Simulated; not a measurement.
## ScF3: energy above relaxed cell and pressure against volume per atom

Plane-wave density functional theory, PAW datasets, Gaussian smearing 0.05 eV: one cell in which all forces lie under 0.002 eV/angstrom; stress (xx yy zz yz xz xy) and pressure positive in compression; site moments are of spin alone; formation energy from the elements run alike, uncorrected. The results are calculated, by an electronic-structure code.

Cell of the first row (space group Pm-3m, No. 221):
```
ScF3
1.0
      3.9872     0.0000     0.0000
      0.0000     3.9872     0.0000
      0.0000     0.0000     3.9872
Sc F
1 3
Direct
  0.00000 0.00000 0.00000
  0.50000 0.00000 0.00000
  0.00000 0.00000 0.50000
  0.00000 0.50000 0.00000
```

Settings of every row: paw set soft_2; functional PBE; spin treatment none; moment partition spheres; spin axis none; wave cutoff 420 eV; k mesh 8x8x8; SCF start atoms; lower state search light; symmetry use detected.

Atom first moment, atom hubbard u: 0 on all atoms.

Limits: the potential is rough where the density is thin (voids or gaps).

```
row  volume per atom (Å³)  energy above relaxed cell (meV per atom)  pressure (GPa)  formation energy (eV per atom)
  1                15.846                                     15.69            5.74                         -3.9527
  2                16.098                                      8.07            4.00                         -3.9603
  3                16.311                                      3.69            2.63                         -3.9647
  4                16.433                                      1.93            1.89                         -3.9664
  5                16.598                                         ?               ?                               ?
  6                16.769                                         0            0.00                         -3.9684
  7                17.104                                       1.8           -1.70                         -3.9665
  8                 17.44                                      7.05           -3.23                         -3.9613
  9                17.943                                     20.31           -5.22                          -3.948
 10                18.446                                     39.52           -6.92                         -3.9288
```

Question: what energy above relaxed cell and pressure should row 5 give?

Worked fit of energy above relaxed cell. Take u = (V_r/V)^(2/3) − 1 with V_r = 16.769 Å³ an atom, which is twice the finite (Eulerian) strain; such expansions in the strain, on which the Birch-Murnaghan equation of state is built, carry the rest volume and the bulk modulus. The shown rows have u = 0.03846, 0.0276, 0.01863, 0.01359, 0, -0.0131, -0.02582, -0.04411, -0.06157. Least squares give energy above relaxed cell = 0.034 + 2.62 × u + 10470.7 × u² meV per atom; a straight line predicts inner rows, each left out in turn, worse (root mean square 8 against 0.067 meV per atom). The rows lie off it by 0.07, -0.01, -0.03, -0.07, -0.03, 0.00, 0.10, 0.02, -0.05 (root mean square 0.052 meV per atom). Its lowest point lies at u = -0.0001, or V = 16.77 Å³ an atom, and the curvature there gives the bulk modulus at fixed shape and fractions, B = (4/9)(1 + u)² E″(u)/V = 88.9 GPa. The withheld row has u = 0.00686, so the fit gives 0.034 + 2.62 × (0.00686) + 10470.7 × (0.00686)² = 0.54 meV per atom.

The calculation gave 0.51 meV per atom. The fit lies 0.03 meV per atom (5.9 % of the value, 0.076 % of the column's range) above it; its largest miss of a shown row is 0.10 meV per atom.

Worked fit of pressure. Take u = (V_r/V)^(2/3) − 1 with V_r = 16.769 Å³ an atom, which is twice the finite (Eulerian) strain; such expansions in the strain, on which the Birch-Murnaghan equation of state is built, carry the rest volume and the bulk modulus. The shown rows have u = 0.03846, 0.0276, 0.01863, 0.01359, 0, -0.0131, -0.02582, -0.04411, -0.06157. Least squares give pressure = −0.004 + 134.33 × u + 378 × u² + 331 × u³ GPa; a parabola predicts inner rows, each left out in turn, worse (root mean square 0.0098 against 0.004 GPa). All shown rows lie on it to the printed digit. The pressure vanishes at u = 0.0000, or V = 16.77 Å³ an atom, and there the bulk modulus at fixed shape and fractions is B = −V dP/dV = (2/3)(1 + u) dP/du = 89.6 GPa. The withheld row has u = 0.00686, so the fit gives −0.004 + 134.33 × (0.00686) + 378 × (0.00686)² + 331 × (0.00686)³ = 0.94 GPa.

The calculation gave 0.94 GPa. The fit meets it to the printed digit.

The other values of row 5: formation energy -3.9678 eV per atom.

Cost: 10 timed runs behind this (PBE single point; inputs of 4 atoms) took 0.6 to 0.85 s of wall time each (median 0.64 s), on 4 threads of Arm Neoverse V2. Launch command: `dft run input.yaml --threads 4 --pin off --max-ram 7168MiB --backend cpu --events-out ev --progress --plain --runs-dir out`. The hosts were shared, so the times are rough. The program was a development build.
